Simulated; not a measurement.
This trial cell of CdS5 was written down by chemical analogy (I4/m, No. 87). Its size is a guess.

```
Cd S
1.0
    -3.65000    3.65000    2.53500
     3.65000   -3.65000    2.53500
     3.65000    3.65000   -2.53500
Cd S
1 5
Direct
  0.00000 0.00000 0.00000
  0.88700 0.31500 0.20200
  0.68500 0.88700 0.57200
  0.11300 0.68500 0.79800
  0.31500 0.11300 0.42800
  0.50000 0.50000 0.00000
```

The calculation used an electronic-structure code, DFT PBE, scalar-relativistic, plane waves, PAW. Cutoff 420 eV, Gaussian smearing, Γ-centred meshes. Cell and atoms relax first on a coarse mesh, the cell is then made exact in the group found at 0.06 to 0.08 Å, and last on a converged mesh; the steps can't lower the symmetry of their start. No spin polarisation.

A guess keeps its type if space group and coordination stay and the shape of the cell changes little (axis ratios within about 15 %, angles within 6°); the volume may change.

Question: Does this structure survive the relaxation?

Answer: It doesn't keep its type. The symmetry stays I4/m (No. 87). The volume per atom grows by 6.7 %, from 22.5 to 24.0 Å³. The shortest distance goes from 2.44 Å (Cd–S) to 2.07 Å (S–S). The ratio c/a of the conventional cell changes by a factor of 1.65. Counting neighbours within 15 % of an atom's shortest distance, the start has Cd 6, S 1/2 and the end Cd 4, S 1/4. In detail, at the end Cd is surrounded by 4 S at 2.65 Å; S on a site of symmetry m has 1 S at 2.07 Å, 1 S at 2.43 Å and 1 Cd at 2.65 Å; S on a site of symmetry 4/m is surrounded by 4 S at 2.43 Å.

```yaml
crystal:
  lattice:
    - [-3.15921, 3.15921, 3.60991]
    - [3.15921, -3.15921, 3.60991]
    - [3.15921, 3.15921, -3.60991]
  atoms:
    - { symbol: Cd, position: [0.00000, 0.00000, 0.00000] }
    - { symbol: S, position: [0.87165, 0.39876, 0.27041] }
    - { symbol: S, position: [0.60124, 0.87165, 0.47289] }
    - { symbol: S, position: [0.12835, 0.60124, 0.72959] }
    - { symbol: S, position: [0.39876, 0.12835, 0.52711] }
    - { symbol: S, position: [0.50000, 0.50000, 0.00000] }
```

The last run used an 8×8×8 mesh for its 6-atom cell and Gaussian smearing of 0.10 eV. No dispersion correction is applied, so the spacing and binding between layers, chains or molecules are poorly described. A structure relaxed within its symmetry needn't be a true minimum. Another cell of the same search, in P1, lies 0.36 eV/atom lower, so this cell isn't the stable form at this level.

In counts of neighbours, a slash parts the counts of unlike sites.

Run times: 3 of the runs behind this (PBE cell relaxation; inputs of 6 to 12 atoms) needed 28 s to 2.9 min of wall time each, on 1 to 4 threads of Intel Xeon 6975P-C (Granite Rapids). Launch command of the longest: `dft run input.yaml --threads 4 --pin off --max-ram 10240MiB --backend cpu --events-out ev --progress --plain --runs-dir out`. The hosts were shared, so the times are rough. The program was a development build.
